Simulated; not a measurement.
## LaAg: single point, PBEsol (computed with an electronic-structure code, plane waves, PAW)

```xyz
2
Lattice="3.7502 0.0000 0.0000 0.0000 3.7502 0.0000 0.0000 0.0000 3.7502" Properties=species:S:1:pos:R:3 pbc="T T T"
La    0.0000    0.0000    0.0000
Ag    1.8751    1.8751    1.8751
```

Run with:

```bash
dft run input.yaml --threads 4 --pin off --max-ram 6144MiB --backend cpu --events-out ev --progress --plain --runs-dir out
```

Input file:

```yaml
crystal:
  lattice:
    - [3.7502415762, 0.0, 0.0]
    - [0.0, 3.7502415762, 0.0]
    - [0.0, 0.0, 3.7502415762]
  atoms:
    - { symbol: La, position: [0.0, 0.0, 0.0] }
    - { symbol: Ag, position: [0.5, 0.5, 0.5] }
basis:
  ecutwfc: 420
  ecutrho_ratio: 4
kpoints:
  mp_grid: { grid: [8, 8, 8] }
hamiltonian:
  xc: pbesol
scf:
  occupations: { method: gaussian, width: 0.05 }
output:
  forces: true
  stress: true
  eigenvalues: true
```

Output (shortened):

```
Engine: dft, aarch64-unknown-linux-gnu
Crystal: 2 atoms, lattice volume = 52.745 Å³
Basis set: ecut = 420 eV, 1021 PW (Γ), exchange–correlation on 54×54×54 points (8 copies of the dense FFT grid, shifted against one another)
Bands: 19, of which v1, the nominal top of the filled ones, is band 15 counted from 1 (14 counted from 0)
Symmetry: 48 space group operations
Space group: Pm-3m (ITA 221), of the structure as read, at distance tolerance 3.8e-5 Å
k-points: 35 of 512
Initial wavefunctions: pseudopotential atomic-orbital guess
Functional: x = pbesol(κ = 0.804, μ = 0.12345679012345678), c = pbesol(β = 0.046)
SCF iter   1: F=—  HF=-13683.989047 eV  |F-HF|=—  |Δ(HF+E_count)|=         —  Δρ=6.17e-3  dr2=1.83e-2  ethr=1.77e-3  ⟨swp⟩=3.5  Hψ=2491  notcnv=0
[…]
SCF iter   2: F=—  HF=-13683.984856 eV  |F-HF|=—  |Δ(HF+E_count)|=   4.19e-3  Δρ=2.09e-3  dr2=2.53e-3  ethr=6.09e-5  ⟨swp⟩=2.1  Hψ=1456  notcnv=0
SCF iter   3: F=—  HF=-13683.984309 eV  |F-HF|=—  |Δ(HF+E_count)|=   5.47e-4  Δρ=1.20e-3  dr2=9.68e-4  ethr=8.43e-6  ⟨swp⟩=1.2  Hψ=674  notcnv=0
SCF iter   4: F=—  HF=-13683.983988 eV  |F-HF|=—  |Δ(HF+E_count)|=   3.22e-4  Δρ=1.79e-4  dr2=2.06e-5  ethr=3.23e-6  ⟨swp⟩=2.8  Hψ=1126  notcnv=0
SCF iter   5: F=—  HF=-13683.983980 eV  |F-HF|=—  |Δ(HF+E_count)|=   7.45e-6  Δρ=4.78e-5  dr2=9.16e-7  ethr=6.87e-8  ⟨swp⟩=2.0  Hψ=967  notcnv=0
SCF iter   6: F=-13683.983980 eV  HF=-13683.983980 eV  |F-HF|=2.50e-9  |Δ(HF+E_count)|=   6.27e-8  Δρ=6.53e-6  dr2=2.10e-8  ethr=3.33e-10  ⟨swp⟩=8.0  Hψ=3296  notcnv=0
SCF 1 converged in 6 iterations: F = -13683.983980 eV  dr2 = 2.10e-8
  greatest PAW one-centre occupation: 1.001 electrons in one spin orbital (limit 2), on the Ag atom at site 1 (counted from 0), in its partial waves of l = 0
SCF converged after 6 iterations
Free energy (F): -13683.983980 eV
Harris-Foulkes:  -13683.983980 eV  (|F-HF|=2.50e-9)
Internal energy: -13683.982668 eV  (E = F + TS)
E sigma→0 (E₀):  -13683.983324 eV
Entropy (-TS):   -0.001312 eV (-0.656 meV/atom)
Fermi energy:    13.514658 eV
--- Forces (eV/Å), atoms counted from 1 ---
  atom   1  La    -0.00000000     0.00000000    -0.00000000
  atom   2  Ag     0.00000000    -0.00000000    -0.00000000
--- Stress (GPa, compression-positive) ---
       -0.000886       0.000000       0.000000
        0.000000      -0.000886       0.000000
        0.000000      -0.000000      -0.000886
  P = ⅓ Tr σ = -0.0009 GPa (-0.009 kbar)
```

In short: gap on the mesh zero (metallic on this mesh); pressure 0.0 GPa.

Time: 0.78 s on 4 threads of Arm Neoverse V1, on a shared host, peak memory 0.36 GiB.

Caveats: spin–orbit coupling is left out; the cell typed comes from this study's own search for zero pressure.
